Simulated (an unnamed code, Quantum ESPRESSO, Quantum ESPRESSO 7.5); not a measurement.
**Work function of Nb(100), 5 layers, one monolayer of O on bridge sites**

Aim: the work function of each face of Nb(100), 5 layers, one monolayer of O on bridge sites, and how it moves with functional, pseudopotentials and boundary condition.

Calculated with Quantum ESPRESSO 7.5; plane-wave DFT, PBE, GBRV ultrasoft pseudopotentials (geometry and cross-check by the unnamed code with PAW datasets; geometry under PBE).

## (1) Starting point

The cell holds 6 atoms: 5 Nb and 1 O. Its edges and angles: a = 3.300 Å, b = 3.300 Å, c = 25.600 Å, α = 90.0°, β = 90.0°, γ = 90.0°. It derives from Nb. Vacuum lies along c.

This run has no spin polarisation although its electron count is odd. A spin-polarised state was not tried and may lie lower.

## (2) Relaxation with the unnamed code

The geometry comes first, from a plane-wave PAW code, so that the later runs on this slab share one structure.

Contents of input.yaml:

```yaml
crystal:
  lattice:
    - [3.3, 0.0, 0.0]
    - [0.0, 3.3, 0.0]
    - [0.0, 0.0, 25.6]
  atoms:
    - { symbol: Nb, position: [0.0, 0.0, 0.32421875] }
    - { symbol: Nb, position: [0.5, 0.5, 0.388671875] }
    - { symbol: Nb, position: [0.0, 0.0, 0.453125] }
    - { symbol: Nb, position: [0.5, 0.5, 0.517578125] }
    - { symbol: Nb, position: [0.0, 0.0, 0.58203125] }
    - { symbol: O, position: [0.5, 0.0, 0.6446227358] }
kpoints:
  mp_grid: { grid: [8, 8, 1] }
hamiltonian:
  xc: pbe
scf:
  occupations: { method: fermi_dirac, width: 0.1 }
  convergence: { dr2_threshold: 1.0e-08 }
efield:
  axis: 3
  dipole_correction: true
  ramp_position: 0.97
  ramp_width: 0.04
relax:
  f_tol: 0.01
  constraints: [{ sites: [0, 1, 2] }]
output:
  write_potential: true
  write_density: true
  volumetric_format: npy
```

The run is started by

```
$ dft run input.yaml --threads 4 --pin off --max-ram 8192MiB --backend cpu --events-out ev --progress --plain --runs-dir out
```

Numbers of over 12 decimals in the logs are rounded to 6 here.

The log of the run:

```text
Engine: dft, aarch64-unknown-linux-gnu
Pseudopotentials: kind: paw
Pseudopotential: Nb, paw, valence charge 13, recommended cutoff 420 eV (normal), Nb.paw
Pseudopotential: O, paw, valence charge 6, recommended cutoff 420 eV (normal), O.paw
Functional definition: PBE
  parameter kappa = 0.804
  parameter beta = 0.066725
  exchange = pbe_x(kappa = kappa, mu = beta*pi^2/3)
  correlation = pbe_c(beta = beta)
Crystal: 6 atoms, lattice volume = 278.784 Å³
Basis set: ecut = 420 eV, 5549 PW (Γ), exchange–correlation on 48×48×360 points (8 copies of the dense FFT grid, shifted against one another)
Bands: 43, of which v1, the nominal top of the filled ones, is band 36 counted from 1 (35 counted from 0)
Symmetry: 4 space group operations
Space group: Pmm2 (ITA 25), of the structure as read, at distance tolerance 6.5e-5 Å
k-points: 25 of 64
Non-local potential: Nb, projectors of the file, l = 0: 3, l = 1: 2, l = 2: 2, l = 3: 1
Non-local potential: O, projectors of the file, l = 0: 2, l = 1: 2, l = 2: 1
PAW form: soft (Blöchl's): semilocal exchange-correlation on the pseudo side does not see the compensation charge
PAW one-centre angular grid: Nb, 590 points (default); XC on 64 Gauss nodes
PAW one-centre angular grid: O, 110 points (default); XC on 64 Gauss nodes
Initial density: superposition of atomic densities (neutral atoms: chi_scale 0, normalization atom), corrected by the library's trained network
Initial wavefunctions: pseudopotential atomic-orbital guess
Functional: x = pbe(κ = 0.804, μ = 0.219515), c = pbe(β = 0.066725)
SCF iter   1: F=—  HF=-23325.408011 eV  |F-HF|=—  |Δ(HF+E_count)|=         —  Δρ=9.50e-3  dr2=5.06e0  ethr=1.77e-3  p=-0.235 e·Å  D=-1.53e-1 V/Å  ΔV_dip=3.91 eV  dr2_dipole=1.94e0  V_vac-E_F(+/−)=8.00/4.10 eV  ⟨swp⟩=9.0  Hψ=5428  notcnv=0
efield: sawtooth ramp at fractional position 0.9700 (set: `efield.ramp_position`, or a place that a band, a saddle search or an elastic batch's reference lends), width 0.0400; the density the first Hamiltonian is built on has a dipole p = -0.235 e·Å; the dipole correction subtracts the counter field D = -1.53e-1 V/Å, which shifts the + side's vacuum level by +3.91 eV against the − side's; the planar-averaged density in the ramp window peaks in size at 2.1e-5 e/Å³
preconditioner: auto → LDOS  [metal: Δε(μ)=0.028 eV  Ē_g=4.127 eV  σ=0.100 eV  W_gap=0.07  n_scr=52 (ndim 8)  ℏωp=12.4 eV  f_vac=0.564  D(μ)=6.97/eV (n_scr^D=44)  β→1.0]
SCF iter   2: F=—  HF=-23325.328702 eV  |F-HF|=—  |Δ(HF+E_count)|=   7.93e-2  Δρ=4.48e-3  dr2=5.84e-1  ethr=1.77e-3  p=-0.277 e·Å  D=-1.80e-1 V/Å  ΔV_dip=4.61 eV  dr2_dipole=1.87e-1  V_vac-E_F(+/−)=8.15/3.54 eV  ⟨swp⟩=2.4  Hψ=1400  notcnv=0
SCF iter   3: F=—  HF=-23325.313388 eV  |F-HF|=—  |Δ(HF+E_count)|=   1.53e-2  Δρ=7.12e-4  dr2=1.84e-2  ethr=8.23e-4  p=-0.266 e·Å  D=-1.72e-1 V/Å  ΔV_dip=4.41 eV  dr2_dipole=5.76e-3  V_vac-E_F(+/−)=8.13/3.71 eV  ⟨swp⟩=2.0  Hψ=1156  notcnv=0
SCF iter   4: F=—  HF=-23325.314535 eV  |F-HF|=—  |Δ(HF+E_count)|=   1.15e-3  Δρ=2.97e-4  dr2=5.68e-4  ethr=2.59e-5  p=-0.267 e·Å  D=-1.73e-1 V/Å  ΔV_dip=4.43 eV  dr2_dipole=4.38e-9  V_vac-E_F(+/−)=8.13/3.70 eV  ⟨swp⟩=1.9  Hψ=1230  notcnv=0
SCF iter   5: F=—  HF=-23325.314543 eV  |F-HF|=—  |Δ(HF+E_count)|=   8.35e-6  Δρ=8.97e-5  dr2=9.98e-5  ethr=8.00e-7  p=-0.266 e·Å  D=-1.73e-1 V/Å  ΔV_dip=4.43 eV  dr2_dipole=3.56e-5  V_vac-E_F(+/−)=8.13/3.70 eV  ⟨swp⟩=2.7  Hψ=1596  notcnv=0
SCF iter   6: F=—  HF=-23325.314494 eV  |F-HF|=—  |Δ(HF+E_count)|=   4.87e-5  Δρ=4.73e-5  dr2=2.85e-5  ethr=1.41e-7  p=-0.266 e·Å  D=-1.73e-1 V/Å  ΔV_dip=4.42 eV  dr2_dipole=2.31e-6  V_vac-E_F(+/−)=8.13/3.71 eV  ⟨swp⟩=2.2  Hψ=1473  notcnv=0
SCF iter   7: F=—  HF=-23325.314497 eV  |F-HF|=—  |Δ(HF+E_count)|=   2.60e-6  Δρ=1.15e-5  dr2=1.50e-6  ethr=4.02e-8  p=-0.266 e·Å  D=-1.72e-1 V/Å  ΔV_dip=4.42 eV  dr2_dipole=2.15e-8  V_vac-E_F(+/−)=8.13/3.72 eV  ⟨swp⟩=2.0  Hψ=1381  notcnv=0
SCF iter   8: F=—  HF=-23325.314590 eV  |F-HF|=—  |Δ(HF+E_count)|=   9.35e-5  Δρ=5.36e-6  dr2=2.16e-7  ethr=2.12e-9  p=-0.266 e·Å  D=-1.72e-1 V/Å  ΔV_dip=4.41 eV  dr2_dipole=5.94e-8  V_vac-E_F(+/−)=8.13/3.72 eV  ⟨swp⟩=3.0  Hψ=2068  notcnv=0
SCF iter   9: F=—  HF=-23325.314590 eV  |F-HF|=—  |Δ(HF+E_count)|=   3.03e-8  Δρ=1.70e-6  dr2=2.01e-8  ethr=3.05e-10  p=-0.265 e·Å  D=-1.72e-1 V/Å  ΔV_dip=4.41 eV  dr2_dipole=6.67e-11  V_vac-E_F(+/−)=8.13/3.72 eV  ⟨swp⟩=2.5  Hψ=1985  notcnv=0
SCF iter  10: F=-23325.314590 eV  HF=-23325.314590 eV  |F-HF|=5.05e-9  |Δ(HF+E_count)|=   3.50e-8  Δρ=6.30e-7  dr2=2.11e-9  ethr=1.41e-11  p=-0.265 e·Å  D=-1.72e-1 V/Å  ΔV_dip=4.41 eV  dr2_dipole=1.94e-11  V_vac-E_F(+/−)=8.13/3.72 eV  ⟨swp⟩=10.5  Hψ=7980  notcnv=0
SCF 1 converged in 10 iterations: F = -23325.314590 eV  dr2 = 2.11e-9
  greatest PAW one-centre occupation: 0.998 electrons in one spin orbital (limit 2), on the Nb atom at site 1 (counted from 0), in its partial waves of l = 0
relax step   1: F+E_penalty+E_count = -23325.31459039 eV  Δ(F+E_penalty+E_count) = +0.000e0 eV  max|allowed force component| = 5.204e0 eV/Å  Δτ_max = 0.0000 Å  (10 SCF iters, accepted)
Initial density: handed on by an earlier stage of this run
Initial wavefunctions: those handed on with the density
SCF iter   1: F=—  HF=-23327.109607 eV  |F-HF|=—  |Δ(HF+E_count)|=         —  Δρ=1.55e-2  dr2=1.04e1  ethr=3.10e-3  p=-0.265 e·Å  D=-1.72e-1 V/Å  ΔV_dip=4.41 eV  dr2_dipole=4.64e0  V_vac-E_F(+/−)=7.98/3.56 eV  ⟨swp⟩=6.4  Hψ=3430  notcnv=0
efield: sawtooth ramp at fractional position 0.9700 (set: `efield.ramp_position`, or a place that a band, a saddle search or an elastic batch's reference lends), width 0.0400; the density the first Hamiltonian is built on has a dipole p = -0.265 e·Å; the dipole correction subtracts the counter field D = -1.72e-1 V/Å, which shifts the + side's vacuum level by +4.41 eV against the − side's; the planar-averaged density in the ramp window peaks in size at 1.4e-6 e/Å³
preconditioner: auto → LDOS  [metal: Δε(μ)=0.007 eV  Ē_g=4.448 eV  σ=0.100 eV  W_gap=0.02  n_scr=52 (ndim 8)  ℏωp=12.4 eV  f_vac=0.564  D(μ)=8.35/eV (n_scr^D=62)  β→1.0]
SCF iter   2: F=—  HF=-23326.910170 eV  |F-HF|=—  |Δ(HF+E_count)|=   1.99e-1  Δρ=9.15e-3  dr2=6.12e-1  ethr=3.10e-3  p=-0.132 e·Å  D=-8.56e-2 V/Å  ΔV_dip=2.19 eV  dr2_dipole=8.67e-2  V_vac-E_F(+/−)=5.93/3.74 eV  ⟨swp⟩=2.8  Hψ=1882  notcnv=0
SCF iter   3: F=—  HF=-23326.867389 eV  |F-HF|=—  |Δ(HF+E_count)|=   4.28e-2  Δρ=2.41e-3  dr2=1.94e-2  ethr=8.62e-4  p=-0.160 e·Å  D=-1.04e-1 V/Å  ΔV_dip=2.66 eV  dr2_dipole=1.36e-3  V_vac-E_F(+/−)=6.39/3.72 eV  ⟨swp⟩=3.1  Hψ=1992  notcnv=0
[...]
SCF iter   7: F=—  HF=-23327.143194 eV  |F-HF|=—  |Δ(HF+E_count)|=   5.94e-5  Δρ=1.13e-5  dr2=6.43e-7  ethr=7.69e-9  p=-0.061 e·Å  D=-3.97e-2 V/Å  ΔV_dip=1.02 eV  dr2_dipole=1.26e-8  V_vac-E_F(+/−)=4.73/3.72 eV  ⟨swp⟩=2.6  Hψ=2104  notcnv=0
SCF iter   8: F=—  HF=-23327.143194 eV  |F-HF|=—  |Δ(HF+E_count)|=   7.32e-7  Δρ=3.43e-6  dr2=6.86e-8  ethr=9.06e-10  p=-0.061 e·Å  D=-3.97e-2 V/Å  ΔV_dip=1.02 eV  dr2_dipole=9.07e-9  V_vac-E_F(+/−)=4.73/3.72 eV  ⟨swp⟩=2.2  Hψ=1754  notcnv=0
SCF iter   9: F=—  HF=-23327.143194 eV  |F-HF|=—  |Δ(HF+E_count)|=   9.64e-8  Δρ=1.28e-6  dr2=1.21e-8  ethr=1.41e-11  p=-0.061 e·Å  D=-3.97e-2 V/Å  ΔV_dip=1.02 eV  dr2_dipole=1.59e-9  V_vac-E_F(+/−)=4.73/3.72 eV  ⟨swp⟩=10.8  Hψ=8112  notcnv=0
SCF iter  10: F=-23327.143194 eV  HF=-23327.143194 eV  |F-HF|=5.49e-9  |Δ(HF+E_count)|=   2.02e-8  Δρ=4.94e-7  dr2=1.41e-9  ethr=1.41e-11  p=-0.061 e·Å  D=-3.97e-2 V/Å  ΔV_dip=1.02 eV  dr2_dipole=1.50e-10  V_vac-E_F(+/−)=4.73/3.72 eV  ⟨swp⟩=9.5  Hψ=7191  notcnv=0
SCF 3 converged in 10 iterations: F = -23327.143194 eV  dr2 = 1.41e-9
relax step   3: F+E_penalty+E_count = -23327.14319437 eV  Δ(F+E_penalty+E_count) = -2.798e-1 eV  max|allowed force component| = 8.483e-1 eV/Å  Δτ_max = 0.1949 Å  (10 SCF iters, accepted)
[...]
relax step   4: F+E_penalty+E_count = -23327.14689763 eV  Δ(F+E_penalty+E_count) = -3.703e-3 eV  max|allowed force component| = 2.615e-1 eV/Å  Δτ_max = 0.1866 Å  (9 SCF iters, accepted)
[...]
relax step   5: F+E_penalty+E_count = -23327.16536554 eV  Δ(F+E_penalty+E_count) = -1.847e-2 eV  max|allowed force component| = 3.683e-2 eV/Å  Δτ_max = 0.1024 Å  (8 SCF iters, accepted)
SCF iter   1: F=—  HF=-23327.165901 eV  |F-HF|=—  |Δ(HF+E_count)|=         —  Δρ=8.02e-4  dr2=6.70e-3  ethr=1.03e-4  p=-0.078 e·Å  D=-5.05e-2 V/Å  ΔV_dip=1.29 eV  dr2_dipole=1.16e-3  V_vac-E_F(+/−)=5.00/3.71 eV  ⟨swp⟩=2.3  Hψ=2048  notcnv=0
efield: sawtooth ramp at fractional position 0.9700 (set: `efield.ramp_position`, or a place that a band, a saddle search or an elastic batch's reference lends), width 0.0400; the density the first Hamiltonian is built on has a dipole p = -0.078 e·Å; the dipole correction subtracts the counter field D = -5.05e-2 V/Å, which shifts the + side's vacuum level by +1.29 eV against the − side's; the planar-averaged density in the ramp window peaks in size at 1.4e-6 e/Å³
preconditioner: auto → LDOS  [metal: Δε(μ)=0.004 eV  Ē_g=3.717 eV  σ=0.100 eV  W_gap=0.01  n_scr=52 (ndim 8)  ℏωp=12.0 eV  f_vac=0.573  D(μ)=8.12/eV (n_scr^D=62)  β→1.0]
SCF iter   2: F=—  HF=-23327.165623 eV  |F-HF|=—  |Δ(HF+E_count)|=   2.78e-4  Δρ=3.18e-4  dr2=9.91e-4  ethr=9.43e-6  p=-0.078 e·Å  D=-5.04e-2 V/Å  ΔV_dip=1.29 eV  dr2_dipole=1.96e-4  V_vac-E_F(+/−)=5.01/3.72 eV  ⟨swp⟩=2.0  Hψ=1402  notcnv=0
SCF iter   3: F=—  HF=-23327.165553 eV  |F-HF|=—  |Δ(HF+E_count)|=   6.91e-5  Δρ=1.07e-4  dr2=4.91e-5  ethr=1.40e-6  p=-0.077 e·Å  D=-5.03e-2 V/Å  ΔV_dip=1.29 eV  dr2_dipole=1.52e-6  V_vac-E_F(+/−)=5.00/3.72 eV  ⟨swp⟩=2.0  Hψ=1850  notcnv=0
SCF iter   4: F=—  HF=-23327.165494 eV  |F-HF|=—  |Δ(HF+E_count)|=   5.92e-5  Δρ=4.62e-5  dr2=1.49e-5  ethr=6.92e-8  p=-0.077 e·Å  D=-5.03e-2 V/Å  ΔV_dip=1.29 eV  dr2_dipole=1.47e-6  V_vac-E_F(+/−)=5.00/3.72 eV  ⟨swp⟩=2.9  Hψ=1951  notcnv=0
SCF iter   5: F=—  HF=-23327.165495 eV  |F-HF|=—  |Δ(HF+E_count)|=   4.40e-7  Δρ=7.81e-6  dr2=2.37e-7  ethr=2.10e-8  p=-0.077 e·Å  D=-5.03e-2 V/Å  ΔV_dip=1.29 eV  dr2_dipole=1.37e-8  V_vac-E_F(+/−)=5.00/3.72 eV  ⟨swp⟩=2.0  Hψ=1814  notcnv=0
SCF iter   6: F=—  HF=-23327.165587 eV  |F-HF|=—  |Δ(HF+E_count)|=   9.23e-5  Δρ=2.68e-6  dr2=3.02e-8  ethr=3.33e-10  p=-0.077 e·Å  D=-5.03e-2 V/Å  ΔV_dip=1.29 eV  dr2_dipole=1.64e-9  V_vac-E_F(+/−)=5.00/3.72 eV  ⟨swp⟩=3.3  Hψ=2025  notcnv=0
SCF iter   7: F=-23327.165587 eV  HF=-23327.165587 eV  |F-HF|=7.21e-9  |Δ(HF+E_count)|=   6.61e-8  Δρ=8.29e-7  dr2=3.39e-9  ethr=1.41e-11  p=-0.077 e·Å  D=-5.03e-2 V/Å  ΔV_dip=1.29 eV  dr2_dipole=4.40e-10  V_vac-E_F(+/−)=5.00/3.72 eV  ⟨swp⟩=10.0  Hψ=7780  notcnv=0
SCF 6 converged in 7 iterations: F = -23327.165587 eV  dr2 = 3.39e-9
relax step   6: F+E_penalty+E_count = -23327.16558701 eV  Δ(F+E_penalty+E_count) = -2.215e-4 eV  max|allowed force component| = 7.465e-3 eV/Å  Δτ_max = 0.0124 Å  (7 SCF iters, accepted)
NSCF: frozen V_eff on 25 k-points
the band table was solved once a step of the walk had ended and its energy, with any forces and stress, was formed, with the checks that follow a solve (5006 applications of the Hamiltonian). They found nothing against the state; the energy, forces and stress were not computed again (output.eigenvalues in the input reference)
WARN: The output density's exchange-correlation potential varies sharply where the density is thin. Do not read a vacuum level from v_tot or v_xc, or from such a field of the output density. On a cell that repeats whose density bears no net charge and no dipole along the vacuum's axis use v_es (v_loc + v_h of the components); under efield.dipole_correction with no amplitude use v_es + v_field, which holds any externa [...]
SCF converged after 7 iterations
Free energy (F): -23327.165587 eV
Harris-Foulkes:  -23327.165587 eV  (|F-HF|=7.21e-9)
Internal energy: -23326.902224 eV  (E = F + TS)
E sigma→0 (E₀):  -23327.033906 eV
Entropy (-TS):   -0.263363 eV (-43.894 meV/atom)
Fermi energy:    3.305171 eV
Dipole field:    D = -0.050244 V/Å  (p = -0.077408 e·Å, saw-weighted, corrected)
Work function:   Φ+ = 5.0031 eV   Φ− = 3.7169 eV
Levels:          The Fermi level and band energies are counted from a zero that moves with the ramp; work functions are not
--- Per-component energies (eV) ---
  E_band       = -1345.288524
  E_kinetic    = 2139.959081
  E_local      = -78353.156154  (includes V_loc(G=0)·N_el)
  E_nonlocal   = 647.607547
  E_hartree    = 37973.807779
  E_xc         = -946.724853
  E_vxc        = -1152.350987  (∫ρ·V_xc dr)
  E_paw        = -15524.479208  (= ΣΔE_a)
  E_vpaw       = -573.042452  (= ΣTr[D̂ρ^β])
  E_aug_tail   = 0.002439  (compensation charges beyond the density's cutoff)
  E_efield     = 0.001945  (sawtooth field / dipole correction)
  E_vefield    = -1.925480  (∫n·V_field dr)
  E_ewald      = 30736.079199
  E_smearing   = -0.263363  (= −TS)
  E_closure    = 0.000000  (closes the sum)
  Σ components = -23327.165587   (vs F -23327.165587, Δ=0.00e0)
--- Forces (eV/Å), atoms counted from 1 ---
  atom   1  Nb     0.00000000     0.00000000     0.77186983
  atom   2  Nb     0.00000000     0.00000000    -0.68957240
  atom   3  Nb     0.00000000     0.00000000    -0.08887865
  atom   4  Nb     0.00000000     0.00000000     0.00746487
  atom   5  Nb     0.00000000     0.00000000    -0.00076850
  atom   6  O      0.00000000     0.00000000    -0.00013669
  max |Σ_I F_I| component: 2.15e-5 eV/Å
--- Band table (eV; the first three rows and the last of 25) ---
  k-point 0: bands = [... 32 lower, 3.3779, 3.4649, 3.4941, 3.5600, 3.7333, 3.7731, 4.3701, 4.4706, ... 3 higher]
  k-point 1: bands = [... 32 lower, 3.1057, 3.1998, 3.2337, 3.4000, 3.8915, 3.9020, 4.0991, 4.6611, ... 3 higher]
  k-point 2: bands = [... 32 lower, 2.5975, 2.6169, 3.0260, 3.3934, 3.4491, 3.7853, 4.5074, 4.5902, ... 3 higher]
  k-point 24: bands = [... 32 lower, 2.2405, 2.3233, 3.5465, 3.6742, 3.7812, 5.2114, 5.4832, 5.5145, ... 3 higher]
--- Relaxed structure (6 steps of the walk, 6 accepted, 0 SCFs on fresh bases) ---
  F+E_penalty+E_count = -23327.16558701 eV   max|allowed force component| = 7.465e-3 eV/Å
  atoms:
    - { symbol: Nb, position: [0.0, 0.0, 0.32421875] }
    - { symbol: Nb, position: [0.5, 0.5, 0.388672] }
    - { symbol: Nb, position: [0.0, 0.0, 0.453125] }
    - { symbol: Nb, position: [0.5, 0.5, 0.515160] }
    - { symbol: Nb, position: [0.0, 0.0, 0.589490] }
    - { symbol: O, position: [0.5, 0.0, 0.628557] }
```

Wall time 36 s (4 threads of Arm Neoverse V2, shared host); peak memory 0.66 GiB.

Step by step:

```csv
step,energy less that of the first step (eV),largest force component (eV/Å)
1,0.0000,5.2045
2,-1.5488,2.5772
3,-1.8286,0.8483
4,-1.8323,0.2615
5,-1.8508,0.0368
6,-1.8510,0.0075
```

Forces are held to the 4 operations that the run works with; a distortion that breaks them can't arise in this run.

The atoms that moved most (Å):

```csv
atom,dx,dy,dz,length
O6,0.000,0.000,-0.411,0.411
Nb5,0.000,0.000,0.191,0.191
Nb4,0.000,0.000,-0.062,0.062
```

The relaxed structure:

```xyz
6
Lattice="3.3000 0.0000 0.0000 0.0000 3.3000 0.0000 0.0000 0.0000 25.6000" Properties=species:S:1:pos:R:3
Nb    0.0000    0.0000    8.3000
Nb    1.6500    1.6500    9.9500
Nb    0.0000    0.0000   11.6000
Nb    1.6500    1.6500   13.1881
Nb    0.0000    0.0000   15.0909
O     1.6500    0.0000   16.0910
```

The relaxation lowers the energy by 308 meV an atom. Held were the atoms numbered 1, 2 and 3; the forces quoted are those on the free ones.

Read from the output:

| Quantity | Value |
| --- | --- |
| free energy | -23327.1656 eV |
| energy at zero smearing | -23327.0339 eV |
| smearing term TS | 0.2634 eV |
| Fermi energy | 3.305 eV |
| symmetry operations | 4 |
| work function of the upper face | 5.003 eV |
| work function of the lower face | 3.717 eV |
| dipole along the normal | -0.07741 e·Å |

(Part 1 of 6 ends here.)

[Logs are printed without paths, hosts, clocks, repeated set-up lines and the standing remarks that a program may print on its own settings, such as how far it seeks lower states.]

[Hosts, paths, dates, database ids (printed as entryN), source tags and the programs' standing remarks are cut or masked in the printed files.]

[Maps of the electrostatic potential energy from the unnamed code leave out the sawtooth potential of an applied field or a dipole correction, so their vacuum need not be flat; planar profiles and work functions include it.]
